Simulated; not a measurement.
# Time and memory for H₂SeO₄

```yaml
crystal:
  lattice:
    - [4.6233, 0.0, 0.0]
    - [0.0, 8.1807, 0.0]
    - [0.0, 0.0, 8.5416]
  atoms:
    - { symbol: H, position: [0.1876285966, 0.2731905075, 0.2928479487] }
    - { symbol: H, position: [0.6876285966, 0.2268094925, 0.7071520513] }
    - { symbol: H, position: [0.3123714034, 0.7268094925, 0.7928479487] }
    - { symbol: H, position: [0.8123714034, 0.7731905075, 0.2071520513] }
    - { symbol: H, position: [0.738890496, 0.5410157987, 0.4901724571] }
    - { symbol: H, position: [0.238890496, 0.9589842013, 0.5098275429] }
    - { symbol: H, position: [0.761109504, 0.4589842013, -0.0098275429] }
    - { symbol: H, position: [0.261109504, 0.0410157987, 1.0098275429] }
    - { symbol: Se, position: [0.1857162858, 0.5385518423, 0.377036166] }
    - { symbol: Se, position: [0.6857162858, 0.9614481577, 0.622963834] }
    - { symbol: Se, position: [0.3142837142, 0.4614481577, 0.877036166] }
    - { symbol: Se, position: [0.8142837142, 0.0385518423, 0.122963834] }
    - { symbol: O, position: [0.3416131367, 0.3556369016, 0.3252239342] }
    - { symbol: O, position: [0.8416131367, 0.1443630984, 0.6747760658] }
    - { symbol: O, position: [0.1583868633, 0.6443630984, 0.8252239342] }
    - { symbol: O, position: [0.6583868633, 0.8556369016, 0.1747760658] }
    - { symbol: O, position: [0.9284857946, 0.4791836472, 0.5119691804] }
    - { symbol: O, position: [0.4284857946, 0.0208163528, 0.4880308196] }
    - { symbol: O, position: [0.5715142054, 0.5208163528, 0.0119691804] }
    - { symbol: O, position: [0.0715142054, 0.9791836472, 0.9880308196] }
    - { symbol: O, position: [0.4508767359, 0.637252043, 0.4606715896] }
    - { symbol: O, position: [0.9508767359, 0.862747957, 0.5393284104] }
    - { symbol: O, position: [0.0491232641, 0.362747957, 0.9606715896] }
    - { symbol: O, position: [0.5491232641, 0.137252043, 0.0393284104] }
    - { symbol: O, position: [0.0349367896, 0.6268459004, 0.2267682859] }
    - { symbol: O, position: [0.5349367896, 0.8731540996, 0.7732317141] }
    - { symbol: O, position: [0.4650632104, 0.3731540996, 0.7267682859] }
    - { symbol: O, position: [0.9650632104, 0.1268459004, 0.2732317141] }
kpoints:
  mp_grid: { grid: [5, 3, 3] }
scf:
  occupations: { method: fermi_dirac, width: 0.02 }
hamiltonian:
  xc: r2scan
  pseudopotentials: { kind: paw }
output:
  forces: true
  stress: true
  populations: true
  efg:
    quadrupole_moments_barn: { H: 0.00285783, O: -0.02558 }
    contact_densities: true
```

```sh
dft run input.yaml --threads 1 --pin off --max-ram 3072MiB --backend cpu --events-out ev --progress --plain --runs-dir out
```

It runs on 1 thread of Arm Neoverse V2 (aarch64; 8 cores open to the job, memory cap 3.0 GiB, no GPU), a shared host with a load of 0.5 a core.

(1) How much time and memory should be set aside?

Answers

(1) About 1.8 min of wall time (1.8 min of CPU time) and 1.2 GiB. The run holds 168 valence electrons in 112 bands, about 8207 plane waves a k-point and 12 irreducible k-points, and took 8 SCF iterations. Times on a shared host vary by tens of per cent.
